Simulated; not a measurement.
Theory: DFT PBE, scalar-relativistic, plane waves, PAW. All cells share a 420 eV cutoff and Γ-centred k meshes spaced about 0.3 Å⁻¹ or finer (0.25 for metals, 2π included). No spin polarisation in the final relaxations.

All energies are static (0 K, no zero-point motion). All come from trial cells, and lower structures may exist.

**Question.** These unrelaxed guesses for Sb2TeO5 are each relaxed within their symmetry. Order them by the energy at which they end, lowest first.
A.

```
Sb Te O
1.0
     0.00000    7.38325    2.91148
     2.86327    0.00000    2.91148
     2.86327    7.38325    0.00000
Sb Te O
2 1 5
Direct
  0.16625 0.84348 0.15652
  0.84348 0.16625 0.83375
  0.54762 0.54762 0.45238
  0.78102 0.78102 0.21898
  0.35575 0.51824 0.48176
  0.25279 0.25279 0.24721
  0.51824 0.35575 0.64425
  0.75279 0.75279 0.74721
```

B.

```
Sb Te O
1.0
     4.63331    0.00000    0.00000
    -2.12723    6.02990    0.00000
    -1.06696   -2.42693    6.68477
Sb Te O
2 1 5
Cartesian
  -0.6915 3.9540 0.2975
  4.3167 0.5338 0.1477
  1.8385 0.9490 3.1031
  -2.1682 4.7743 1.7212
  2.1010 0.2267 0.3628
  -0.4418 2.1539 1.8206
  1.3328 2.2153 5.5192
  2.9466 -0.2030 5.3696
```

C.

```
Sb Te O
1.0
     2.10000   -5.60000    0.00000
     2.10000    5.60000    0.00000
     0.00000    0.00000   11.35000
Sb Te O
4 2 10
Cartesian
  2.1000 -4.0880 4.9372
  2.1000 -4.0880 0.7378
  2.1000 4.0880 10.6122
  2.1000 4.0880 6.4127
  2.1000 3.4720 2.8375
  2.1000 -3.4720 8.5125
  2.1000 5.0624 4.3697
  2.1000 2.1056 4.8805
  2.1000 5.0624 1.3053
  2.1000 2.1056 0.7945
  2.1000 -2.9680 2.8375
  2.1000 -5.0624 10.0448
  2.1000 -2.1056 10.5555
  2.1000 -5.0624 6.9802
  2.1000 -2.1056 6.4695
  2.1000 2.9680 8.5125
```

**Answer.** C (ends in Cmcm, 0 meV/atom), B (ends in P1, 118 meV/atom), A (ends in Fmm2, 145 meV/atom).

Weakly bound directions are ill-defined at this level, which has no dispersion term (Cmcm, Fmm2), and this can change margins and order among such cells. These runs have no spin–orbit coupling, which can matter for Sb and Te. Cells relaxed within their symmetry can be saddle points. Some structure types and database cells were kept out of the candidates from the start, so a known form may be missing.

Timing: 6 of the runs behind this (inputs of 8 to 16 atoms; 2 unconverged or failed) lasted 55 s to 15 min of wall time each (median 2 min), on one thread of Intel Xeon 6975P-C (Granite Rapids). Launch command: `dft run input.yaml --threads 1 --pin off --max-ram 2560MiB --backend cpu --events-out ev --progress --plain --runs-dir out`. The hosts were shared with other jobs. The program was a development build.
